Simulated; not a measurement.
Recipe of this trial structure of LaAl3N2: random cell by space group and Wyckoff sites (Immm, No. 71). The dimensions are guesses.

```cif
data_structure
_symmetry_space_group_name_H-M 'Immm'
_symmetry_Int_Tables_number 71
_cell_length_a 4.2835
_cell_length_b 4.8842
_cell_length_c 10.1486
_cell_angle_alpha 90.000
_cell_angle_beta 90.000
_cell_angle_gamma 90.000
_cell_volume 212.32
loop_
_atom_site_label
_atom_site_type_symbol
_atom_site_symmetry_multiplicity
_atom_site_Wyckoff_symbol
_atom_site_fract_x
_atom_site_fract_y
_atom_site_fract_z
_atom_site_occupancy
La1 La 2 d 0.00000 0.50000 0.00000 1
Al1 Al 4 j 0.50000 0.00000 0.73120 1
Al2 Al 2 c 0.50000 0.50000 0.00000 1
N1 N 4 i 0.00000 0.00000 0.76756 1
```

The calculation used DFT PBE, scalar-relativistic, plane waves, PAW. Cutoff 420 eV, Gaussian smearing, Γ-centred meshes. Cell and atoms relax first on a coarse mesh, the cell is then made exact in the group found at 0.06 to 0.08 Å, and last on a converged mesh; the steps can't lower the symmetry of their start. No spin polarisation.

A guess keeps its type if space group and coordination stay and the shape of the cell changes little (axis ratios within about 15 %, angles within 6°); the volume may change.

Question: Does this structure survive the relaxation?

Answer: It doesn't keep its type. The symmetry stays Immm (No. 71). The volume per atom grows by 0.8 %, from 17.7 to 17.8 Å³. The shortest distance goes from 2.14 Å (La–Al) to 1.89 Å (Al–N). Counting neighbours within 15 % of an atom's shortest distance, the start has Al 2/5, La 4, N 4 and the end Al 2/6, La 4, N 2. In detail, at the end La is surrounded by 4 N at 2.51 Å, 2 La at 3.04 Å and 4 Al at 3.12–3.26 Å; Al on a site of symmetry mm2 has 2 N at 1.89 Å, 2 Al at 2.74 Å, 2 Al at 3.04 Å and 1 La at 3.12 Å; around N lie 2 Al at 1.89 Å, 2 La at 2.51 Å, 2 N at 3.04 Å, 2 Al at 3.27 Å and 1 Al at 3.41 Å; 1 more site not described.

```cif
data_structure
_symmetry_space_group_name_H-M 'Immm'
_symmetry_Int_Tables_number 71
_cell_length_a 3.0415
_cell_length_b 6.5118
_cell_length_c 10.8057
_cell_angle_alpha 90.000
_cell_angle_beta 90.000
_cell_angle_gamma 90.000
_cell_volume 214.01
loop_
_atom_site_label
_atom_site_type_symbol
_atom_site_symmetry_multiplicity
_atom_site_Wyckoff_symbol
_atom_site_fract_x
_atom_site_fract_y
_atom_site_fract_z
_atom_site_occupancy
La1 La 2 b 0.50000 0.00000 0.00000 1
Al1 Al 4 j 0.00000 0.50000 0.78854 1
Al2 Al 2 c 0.50000 0.50000 0.00000 1
N1 N 4 i 0.50000 0.50000 0.31530 1
```

The last run used a 12×12×12 mesh for its 6-atom cell and Gaussian smearing of 0.10 eV. A structure relaxed within its symmetry needn't be a true minimum. Another cell of the same search, in I4mm, lies 127 meV/atom lower, so this cell isn't the stable form at this level.

In counts of neighbours, a slash parts the counts of unlike sites.

Timing: 4 of the runs behind this (inputs of 6 atoms; 1 unconverged or failed) lasted 36 s to 5.4 min of wall time each, on one thread of Arm Neoverse V2. Launch command: `dft run input.yaml --threads 1 --pin off --max-ram 2560MiB --backend cpu --events-out ev --progress --plain --runs-dir out`. The hosts were shared with other jobs. The program was a development build.
